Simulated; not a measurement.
Computed with DFT PBE, scalar-relativistic, plane waves, PAW. All cells share a 420 eV cutoff and Γ-centred k meshes spaced at most about 0.3 Å⁻¹ (about 0.25 or finer for metals, 2π included). No spin polarisation.

Temperature and zero-point effects are left out.

Two forms of BeAlS3 were relaxed alike.

A.

```cif
data_structure
_symmetry_space_group_name_H-M 'Cmmm'
_symmetry_Int_Tables_number 65
_cell_length_a 4.5716
_cell_length_b 8.2503
_cell_length_c 5.0810
_cell_angle_alpha 90.000
_cell_angle_beta 90.000
_cell_angle_gamma 90.000
_cell_volume 191.64
loop_
_atom_site_label
_atom_site_type_symbol
_atom_site_symmetry_multiplicity
_atom_site_Wyckoff_symbol
_atom_site_fract_x
_atom_site_fract_y
_atom_site_fract_z
_atom_site_occupancy
Be1 Be 2 c 0.50000 0.00000 0.50000 1
Al1 Al 2 a 0.00000 0.00000 0.00000 1
S1 S 2 d 0.00000 0.00000 0.50000 1
S2 S 4 e 0.25000 0.25000 0.00000 1
```

B.

```cif
data_structure
_symmetry_space_group_name_H-M 'Pm-3m'
_symmetry_Int_Tables_number 221
_cell_length_a 4.3245
_cell_length_b 4.3245
_cell_length_c 4.3245
_cell_angle_alpha 90.000
_cell_angle_beta 90.000
_cell_angle_gamma 90.000
_cell_volume 80.88
loop_
_atom_site_label
_atom_site_type_symbol
_atom_site_symmetry_multiplicity
_atom_site_Wyckoff_symbol
_atom_site_fract_x
_atom_site_fract_y
_atom_site_fract_z
_atom_site_occupancy
Be1 Be 1 b 0.50000 0.50000 0.50000 1
Al1 Al 1 a 0.00000 0.00000 0.00000 1
S1 S 3 c 0.00000 0.50000 0.50000 1
```

**Question.** Which would you expect to be lower, and how large is the difference?

**Answer.** A is lower, by 73 meV/atom. A has space group Cmmm (No. 65), 19.2 Å³/atom and no gap on its mesh; B has the cubic perovskite type, space group Pm-3m (No. 221), 16.2 Å³/atom and no gap. Counting S atoms around Al and Be (those within 1.25 times the shortest such distance or 1.15 times the sum of covalent radii; the shortest distance is added where it is long for a bond), A has Be 2, Al 6 and B has Be 6, Al 12 from 3.1 Å. A holds S–S chains (shortest 2.29 Å); in B the shortest S–S distance is 3.06 Å. The lower one is the more open, so pressure narrows the difference. Even the lower one lies +0.16 eV/atom against the reference forms of the elements (uncorrected), so neither is stable at this level. In A, Be is surrounded by 2 S at 2.29 Å; around Al lie 4 S at 2.36 Å and 2 S at 2.54 Å; S on a site of symmetry mmm has 2 Be at 2.29 Å and 2 Al at 2.54 Å; 1 more site not described. In B, around Be lie 6 S at 2.16 Å; Al has 12 S at 3.06 Å; S is surrounded by 2 Be at 2.16 Å, 4 Al at 3.06 Å and 8 S at 3.06 Å. Both come from invented guesses. The lowest form computed isn't among them: it has space group P4mm (No. 99), 24.4 Å³/atom and lies 0.40 eV/atom below the best shown.

In Cmmm, Pm-3m an odd number of electrons in the primitive cell allows no gap without spin; a larger cell or a magnetic state could open one. Cells relaxed within their symmetry can be saddle points. Some types were kept out of the candidates beforehand, so the set may lack a known form.
